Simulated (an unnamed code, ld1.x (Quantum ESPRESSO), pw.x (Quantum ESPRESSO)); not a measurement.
## What a changed setting does to a pw.x run (bcc Ni)

Potential: PAW, ld1.x (Quantum ESPRESSO) 7.5, PBEsol; core [Ar], reference 3d8 4s2 4p0; waves: 4s (bound): rcut 2.05, rcutus 2.40 bohr; 4s channel at 4.85 Ry: rcut 2.05, rcutus 2.40 bohr; 4p (bound, empty): rcut 1.80, rcutus 2.30 bohr; 4p channel at 5.25 Ry: rcut 1.80, rcutus 2.30 bohr; 3d (bound): rcut 0.90, rcutus 1.25 bohr; 3d channel at 2.8 Ry: rcut 0.90, rcutus 1.25 bohr; local part: all-electron potential smoothed inside 1.60 bohr (lloc = -1); core correction: none; augmentation: PSQ, inside the norm-conserving radii.

The reference run (k-mesh 17³, cutoffs 145/900 Ry, Fermi–Dirac 0.01 Ry, mixing_beta 0.4, conv_thr 1e-9, no spin) gives 1.39 GPa at 10.465 Å³/atom, where all-electron LAPW gives -0.55 GPa. This run, with its own iteration cap, changes smearing to fermi, a wrong or extreme entry chosen on purpose.

```
&control
  calculation='scf', prefix='x', pseudo_dir='./', outdir='./tmp', tstress=.true., disk_io='none'
/
&system
  ibrav=0, nat=1, ntyp=1, ecutwfc=145, ecutrho=900, nbnd=12,
  occupations='smearing', smearing='fermi', degauss=0.01
/
&electrons
  conv_thr=1e-09, mixing_beta=0.4, electron_maxstep=70
/
ATOMIC_SPECIES
Ni 1.0 Ni.UPF
CELL_PARAMETERS angstrom
  -1.37792765 1.37792765 1.37792765
  1.37792765 -1.37792765 1.37792765
  1.37792765 1.37792765 -1.37792765
ATOMIC_POSITIONS crystal
Ni 0.0000 0.0000 0.0000
K_POINTS automatic
17 17 17 0 0 0
```

```bash
pw.x < Ni.scf.in > Ni.scf.out
```

Q: How does the run end?

A: It stops with "set_occupations: smearing fermi unknown".

```
Error in routine  set_occupations (1):
      smearing fermi unknown
```

Time and hardware: one of the runs behind this took 2.1 s of wall time on one thread of Arm Neoverse V1. The host was shared, so the time is rough.
